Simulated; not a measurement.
**4 guesses for Tb5O and where they end**

All numbers below come from DFT PBE, scalar-relativistic, plane waves, PAW, and for the lanthanide a 4f-in-core norm-conserving potential. All cells share a 690 eV cutoff and Γ-centred k meshes spaced about 0.3 Å⁻¹ or finer (0.25 for metals, 2π included). No spin polarisation in the final relaxations.

Each guess was relaxed in cell and atoms at zero pressure, within the symmetry of its start. These are static total energies at zero pressure. Coordination counts Tb atoms around O (those within 1.25 times the shortest such distance or 1.15 times the sum of covalent radii; a plus sign parts nearer from farther groups).

| guess | made from | start group | V start (Å³/atom) | end group | V end (Å³/atom) | coordination at the end | gap on mesh (eV) | E over the lowest end (meV/atom) |
| --- | --- | --- | --- | --- | --- | --- | --- | --- |
| 1 | BaBi5 type | P2/m | 25.6 | Cmmm | 27.6 | O 4 | 0 | 0 |
| 2 | Hf5Pb type | P4/mmm | 24.7 | P4/mmm | 25.3 | O 8 | 0 | 110 |
| 3 | random cell | P-6 | 26.7 | P-6 | 30.5 | O 3+2 | 0 | 40 |
| 4 | random cell | R32 | 27.2 | ? | ? | ? | ? | ? |

Guess 4 as it starts:

```
CELL_PARAMETERS angstrom
3.30267 1.90679 4.31449
-3.30267 1.90679 4.31449
0.00000 -3.81359 4.31449
ATOMIC_POSITIONS crystal
Tb 0.73001 0.73001 0.73001
Tb 0.26999 0.26999 0.26999
Tb 0.17491 0.82509 0.50000
Tb 0.50000 0.17491 0.82509
Tb 0.82509 0.50000 0.17491
O 0.50000 0.50000 0.50000
```

Question: Predict the end of this guess and its energy over the lowest end.

Answer: It ends in space group R32 (No. 155), with a = 6.328 Å, c = 16.133 Å, 31.1 Å³/atom and no gap. It lies 63 meV/atom over the lowest end, above guess 3 and below guess 2. Counting Tb atoms around O, this end has O 3+2 and the lowest (guess 1) has O 4.

```cif
data_structure
_symmetry_space_group_name_H-M 'P 1'
_symmetry_Int_Tables_number 1
_cell_length_a 6.5014
_cell_length_b 6.5014
_cell_length_c 6.5014
_cell_angle_alpha 58.243
_cell_angle_beta 58.243
_cell_angle_gamma 58.243
_cell_volume 186.50
loop_
_atom_site_label
_atom_site_type_symbol
_atom_site_fract_x
_atom_site_fract_y
_atom_site_fract_z
_atom_site_occupancy
Tb1 Tb 0.65989 0.65989 0.65989 1
Tb2 Tb 0.34011 0.34011 0.34011 1
Tb3 Tb 0.15039 0.84961 0.50000 1
Tb4 Tb 0.50000 0.15039 0.84961 1
Tb5 Tb 0.84961 0.50000 0.15039 1
O1 O 0.50000 0.50000 0.50000 1
```

The zero of energy is the elements' standard structures at the same level (O₂ as a molecule); no fitted shifts are applied.

Question: Is the lowest end bound against the elements?

Answer: Yes: its formation energy is −0.61 eV/atom. A negative formation energy is needed for stability but isn't enough: competing phases decide.

With atoms moved at random, Cmmm (by 255 meV/atom) fell into a lower structure. Without a clear test, and held by symmetry: P-6, R32 and P4/mmm. A lower structure may well exist outside this small set. Some types were kept out of the candidates beforehand, so the set may lack a known form.

The lanthanide is trivalent by construction, without f bands, f moments or other valences. The reference runs of the other elements, and any phases without the lanthanide, used 420 eV, which shifts energies against them by under 10 meV/atom. The lanthanide's reference is the lowest of its hcp, dhcp and fcc cells.

Timing: 8 of the runs behind this (PBE cell relaxation; inputs of 6 atoms) took 61 s to 3.8 min of wall time each (median 2.9 min), on one thread of Intel Xeon Platinum 8375C (Ice Lake). Launch command: `dft run input.yaml --threads 1 --pin off --max-ram 2816MiB --backend cpu --events-out ev --progress --plain --runs-dir out`. The hosts were shared, and the program was a development build.
